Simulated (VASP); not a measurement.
A run of VASP 6.6.1:

INCAR

```
PREC = Accurate
ENCUT = 600
EDIFF = 1E-6
ISMEAR = 0
SIGMA = 0.02
LREAL = False
LASPH = True
NELM = 100
ALGO = Normal
ISIF = 3
LWAVE = False
LCHARG = False
GGA = PE
IBRION = 2
NSW = 100
EDIFFG = -0.01
```

Contents of KPOINTS:

```
Automatic mesh
0
Gamma
  6 6 6
```

The input POSCAR:

```
TlCl
1.0
    4.3875256259      0.0000000000      0.0000000000
   -2.1937628129      3.7997086518      0.0000000000
    0.0000000000      0.0000000000      4.0978938419
Tl Cl
1 1
Direct
    0.3333333333      0.6666666667      0.5000000000
    0.0000000000      0.0000000000      0.0000000000
```

Potentials or basis: VASP PAW PBE potentials, release 64 (Tl_d, Cl).

The run is started by

```sh
$ cat potpaw_PBE.64/Tl_d/POTCAR potpaw_PBE.64/Cl/POTCAR > POTCAR
$ mpirun -np 1 vasp_std > vasp.out
```

Hardware: 1 thread of Intel(R) Xeon(R) Platinum 8488C (Sapphire Rapids), on a shared host.

**Question.** How long does it take, and how much memory?

**Answer.** It took 70 s on 1 thread of Intel(R) Xeon(R) Platinum 8488C (Sapphire Rapids), on a shared host, peak memory 0.22 GiB. Counts: scf iterations 47, k points 28, ion steps 7.
